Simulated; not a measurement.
**LaZn in the CsCl-type structure**

The computed numbers are results of PBE, scalar-relativistic (no spin polarisation) in a plane-wave PAW code at 420 eV, Γ-centred 10×10×10 mesh, 0.05 eV Gaussian smearing; PAW files: the program's generated set soft_2.

```
CELL_PARAMETERS angstrom
3.76246 0.00000 0.00000
0.00000 3.76246 0.00000
0.00000 0.00000 3.76246
ATOMIC_POSITIONS crystal
La 0.00000 0.00000 0.00000
Zn 0.50000 0.50000 0.50000
```

The start was a prototype's sites filled with these elements; the Crystallography Open Database holds the compound in this structure.

The run above is the reference. The same cell was run again with other input settings; several of them aren't fit for production, so the rows show the settings' effect and aren't properties of the material.

```tsv
keys changed	outcome	ΔE (meV/atom)	P (GPa)	gap on the mesh (eV)	cell moment (μB)	largest force component (eV/Å)	SCF iterations	rough core-seconds	new warnings
none (reference)	converged	0.0	0.0	metal	–	0.000	–	–	–
hamiltonian.xc: "pbe" → "r2scan"; basis.ecutwfc: 420 → "300 eV"	converged	–	-0.3	metal	–	0.000	8	5	cutoff below recommended
scf.eigensolver.kind: "davidson"; basis.precision: "f64"; hamiltonian.dispersion: "d3bjatm"; scf.lower_state_search: "standard"	converged	–	-2.0	metal	–	0.000	6	6	–
basis.ecutwfc: 420 → "22.0 Ry"; scf.eigensolver.kind: "davidson"; hamiltonian.xc: "pbe" → "rpbe"	converged	–	1.8	metal	–	0.000	7	3	cutoff below recommended
hamiltonian.hubbard: {"sites": [{"species": "La", "l": "f", "u_eff": 2.0}], "double_counting": "amf"}	converged	–	0.0	metal	–	0.000	9	8	filled band counts differ across k points
basis.ecutwfc: 420 → "29.4 Ry"; hamiltonian.xc: "pbe" → "rpbe"	converged	–	1.8	metal	–	0.000	6	5	cutoff below recommended
accuracy: "high"	converged	0.0	0.0	metal	–	0.000	10	5	–
crystal.symmetry: {"detect": false}	converged	0.0	0.0	metal	–	0.000	6	50	–
```

ΔE is the energy with the smearing extrapolated to zero. It is left out where the change alters the Hamiltonian or the spin treatment. The varied runs start from atomic densities (corrected by the program's trained start where that serves), with the default search for lower states unless a row changes it.

(1) What happens with these changes: hamiltonian.pseudopotentials: {"kind": "paw", "source": "jth"}; magnetization: {"noncollinear": true, "spin_orbit": true}?

Answer:

(1) outcome refused, SCF iterations 0, rough core-seconds 0.1. Message: inconsistent input (magnetization.spin_orbit, hamiltonian.pseudopotentials.kind): true requires a fully-relativistic hamiltonian.pseudopotentials.kind (nc_fr or paw_fr), or kind: all_electron without datasets and paw, which then solves Dirac's equation on LAPW.

The pair part of a dispersion correction pulls inward (a three-body part mostly pushes out), and in metals and ionic crystals with large ions it often overbinds.

1 further run (cut off, refused for memory, with changed atoms or starts, or in doubt) is left out.

Of the reference: No spin–orbit coupling, a notable omission for heavy elements.

Hardware for the timed runs behind this: 2 threads of Arm Neoverse V1. The hosts were shared, and the program was a development build.
